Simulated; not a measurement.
YP (zincblende) from LDA to hybrids

All numbers come from a plane-wave code. Note: simulated data, non-magnetic, for a generated structure that need not be the stable one.

YP built on the zincblende prototype, relaxed with r2SCAN. Around Y lie 4 P at 2.72 Å; around P lie 4 Y at 2.72 Å.

Space group F-43m (No. 216). a = 6.290 Å, b = 6.290 Å, c = 6.290 Å, α = 90.00°, β = 90.00°, γ = 90.00°
```json
{"atom": "Y", "site": "4a", "symmetry": "-43m", "x": "0.0000", "y": "0.0000", "z": "0.0000"}
{"atom": "P", "site": "4d", "symmetry": "-43m", "x": "0.2500", "y": "0.2500", "z": "0.7500"}
```

Gaps on the r2SCAN cell, each the least over its mesh and the special points:
```
                                    level  k mesh  gap (eV)    kind     edges  least direct gap (eV)
                                      LDA   8×8×8      1.50  direct         X                   1.50
                                      PBE   8×8×8      1.64  direct         X                   1.64
                                  PBE+SOC   8×8×8      1.63  direct         X                   1.63
                                   r2SCAN   8×8×8      1.94  direct         X                   1.94
                                    HSE06   6×6×6      2.37  direct         X                   2.37
                                HSE06+SOC   4×4×4      2.36  direct         X                   2.36
                                 DDH-PBE0   6×6×6      2.44  direct         X                   2.44
                                     PBE0   6×6×6      3.06  direct         X                   3.06
                             Hartree-Fock   6×6×6      7.88  direct         X                   7.88
G0W0@PBE (185 empty bands, 120 eV, 4×4×4)   4×4×4      2.37       –  X (mesh)                      –
G0W0@PBE (460 empty bands, 220 eV, 4×4×4)   4×4×4      2.43       –  X (mesh)                      –
```
PBE: smearing of 0.02 eV; the others have fixed occupations.
Wave cutoffs: 420 eV, 500 eV (r2SCAN). Run but not listed, since they were read on a mesh alone, on too coarse a mesh, or into states of the vacuum: LC-ωPBE.
The G0W0 gap is PBE's gap over the path plus the quasiparticle shift read on the mesh. G0W0 here is at a finite number of bands, screening cutoff and k mesh, not at the basis limit.

HSE06 gives a direct gap of 2.37 eV at X. Spin-orbit coupling changes the PBE gap by -0.013 eV, to 1.63 eV; at Γ the threefold valence level splits into a fourfold and a twofold level 0.030 eV apart, the fourfold one on top.

Taking G0W0@PBE (460 empty bands, 220 eV, 4×4×4), 2.43 eV, as the yardstick (a computed one, not at the basis limit), DDH-PBE0 comes nearest, +0.01 eV off, at about 14 times r2SCAN's rough cost; G0W0 itself took about 50 times r2SCAN's rough cost. The others: HSE06 -0.06, r2SCAN -0.49, PBE0 +0.63, PBE -0.79, LDA -0.93, Hartree-Fock +5.45 eV. The yardstick's own error is a tenth of an eV or more. r2SCAN covers 41 % of the step from PBE to HSE06, while HSE06 needs about 12 times r2SCAN's rough cost (on a coarser mesh). All these functionals give a gap of the same kind, direct.

r2SCAN (ground state on 6×6×6): The clamped-ion dielectric constant comes out as 6.40 in all directions. Born charges, averaged over directions: Y +2.89, P -2.89 e. PBE (ground state on 6×6×6): The clamped-ion dielectric constant comes out as 7.02 in all directions. Born charges, averaged over directions: Y +2.88, P -2.88 e.

On the PBEsol cell (a = 6.224 Å), with PBEsol: The optical mode at Γ lies at 281 cm⁻¹ without the longitudinal term. With the long-range field the highest mode reaches 346 cm⁻¹. The electronic dielectric tensor ε∞ is 7.33 in all directions. With the ions relaxed, ε⁰ is 11.1 in all directions. Born charges, averaged over directions: Y +2.88, P -2.88 e.

Only the levels marked +SOC include spin-orbit coupling.

Timing: 17 timed runs behind this took 2.1 s to 4.6 min of wall time each (median 18 s), on 2 threads of Arm Neoverse V1. For example: LDA single point (2 atoms), 2.1 s; PBEsol relaxation (2 atoms), 4.3 s; PBE relaxation (2 atoms), 5.1 s; r2SCAN single point (2 atoms), 6.2 s; PBEsol phonon run, 18 s; HSE06 single point (2 atoms), 72 s. Launch command: `dft run input.yaml --threads 2 --pin off --max-ram 2211MiB --backend cpu --events-out ev --progress --plain --runs-dir out`. Each time covers all that its run computed. The hosts were shared, and the program was a development build.
